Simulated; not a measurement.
**Relaxation: ScRe₂**

Input:

```yaml
crystal:
  lattice:
    - [0.0, 3.613947, 3.613947]
    - [3.613947, 0.0, 3.613947]
    - [3.613947, 3.613947, 0.0]
  atoms:
    - { symbol: Sc, position: [0.0, 0.0, 0.0] }
    - { symbol: Sc, position: [0.25, 0.25, 0.25] }
    - { symbol: Re, position: [0.625, 0.625, 0.625], spin: 2, spin_axis: [0.70711, 0.70711, 0.0] }
    - { symbol: Re, position: [0.125, 0.625, 0.625], spin: 2, spin_axis: [0.70711, 0.70711, 0.0] }
    - { symbol: Re, position: [0.625, 0.625, 0.125], spin: 2, spin_axis: [0.70711, 0.70711, 0.0] }
    - { symbol: Re, position: [0.625, 0.125, 0.625], spin: 2, spin_axis: [0.70711, 0.70711, 0.0] }
kpoints:
  mp_grid: { grid: [6, 6, 6], shift: [0, 0, 0] }
magnetization:
  noncollinear: true
  spin_orbit: true
scf:
  occupations: { method: fermi_dirac }
  lower_state_search: "off"
hamiltonian:
  pseudopotentials: { kind: paw_fr }
  xc: pbe
  hubbard:
    projectors: all-electron-ortho-atomic
    sites: [{ species: Re, l: d, u_eff: 3.96 }]
basis:
  ecutwfc: 420
  fft_grid_basis: typed
relax:
  max_steps: 80
  cell: { p_target: 0.0 }
output:
  forces: true
  stress: true
  eigenvalues: true
  bader: true
  populations: true
  elf: true
  write_potential: true
  volumetric_format: npy
  dos:
    e_range: [-12, 8]
    de: 0.05
    projected: { site_lists: { Re: [Re], Sc: [Sc] } }
    method: { smearing: { sigma: 0.1, scheme: gaussian } }
  write_density: true
checkpoint:
  read: saved_state
```

Launch command:

```bash
dft run input.yaml --threads 2 --pin off --max-ram 2560MiB --backend cpu --events-out ev --progress --plain --runs-dir out
```

Origin of the cell: a known structure type with other elements, at an estimated volume, so it need not be a known compound.

The smearing width isn't typed, so it takes its default of 0.1 eV.

The saved state is a converged single point of the same cell.

Steps («new basis» is an SCF on plane waves selected anew at the same cell):

```tsv
step	ΔF (meV/atom)	max force component (eV/Å)	P (GPa)	volume (Å³)	SCF iterations	step was
1	0.0	0.000	28.86	94.40	18	accepted
2	-134.8	0.000	-6.35	108.89	13	accepted
3	-146.9	0.000	-1.19	105.96	10	accepted
4	-147.3	0.000	0.07	105.30	8	accepted
5	-147.3	0.000	0.00	105.34	6	accepted
6	-148.7	0.000	0.00	105.34	6	new basis
```

Step 1, with forces in eV/Å:

```xyz
6
Lattice="0.000 3.614 3.614 3.614 0.000 3.614 3.614 3.614 0.000" Properties=species:S:1:pos:R:3:forces:R:3 pbc="T T T" step=1
Sc    0.000    0.000    0.000    0.000    0.000    0.000
Sc    1.807    1.807    1.807    0.000    0.000    0.000
Re    4.517    4.517    4.517    0.000    0.000    0.000
Re    4.517    2.710    2.710    0.000    0.000    0.000
Re    2.710    2.710    4.517    0.000    0.000    0.000
Re    2.710    4.517    2.710    0.000    0.000    0.000
```

Step 2, with forces in eV/Å:

```xyz
6
Lattice="0.000 3.790 3.790 3.790 0.000 3.790 3.790 3.790 0.000" Properties=species:S:1:pos:R:3:forces:R:3 pbc="T T T" step=2
Sc    0.000    0.000    0.000    0.000    0.000    0.000
Sc    1.895    1.895    1.895    0.000    0.000    0.000
Re    4.738    4.738    4.738    0.000    0.000    0.000
Re    4.738    2.843    2.843    0.000    0.000    0.000
Re    2.843    2.843    4.738    0.000    0.000    0.000
Re    2.843    4.738    2.843    0.000    0.000    0.000
```

Step 3, with forces in eV/Å:

```xyz
6
Lattice="0.000 3.756 3.756 3.756 0.000 3.756 3.756 3.756 0.000" Properties=species:S:1:pos:R:3:forces:R:3 pbc="T T T" step=3
Sc    0.000    0.000    0.000    0.000    0.000    0.000
Sc    1.878    1.878    1.878    0.000    0.000    0.000
Re    4.695    4.695    4.695    0.000    0.000    0.000
Re    4.695    2.817    2.817    0.000    0.000    0.000
Re    2.817    2.817    4.695    0.000    0.000    0.000
Re    2.817    4.695    2.817    0.000    0.000    0.000
```

Step 6, with forces in eV/Å:

```xyz
6
Lattice="0.000 3.748 3.748 3.748 0.000 3.748 3.748 3.748 0.000" Properties=species:S:1:pos:R:3:forces:R:3 pbc="T T T" step=6
Sc    0.000    0.000    0.000    0.000    0.000    0.000
Sc    1.874    1.874    1.874    0.000    0.000    0.000
Re    4.686    4.686    4.686    0.000    0.000    0.000
Re    4.686    2.811    2.811    0.000    0.000    0.000
Re    2.811    2.811    4.686    0.000    0.000    0.000
Re    2.811    4.686    2.811    0.000    0.000    0.000
```

* Free energy lowered by: 148.7 meV/atom
* Volume change: 11.59 %
* Final pressure: 0.00 GPa
* Relaxation steps listed: 6
* Gap on the mesh: none (metal)

Caveats: a starting moment was lost; no moments, though an odd count or open d shells may carry them; the relaxation held the start's symmetry, so the end may be a saddle point.

The run took 23 min on 2 threads of Arm Neoverse V1, with other jobs on the host, peak memory 1.8 GiB, from a saved density.
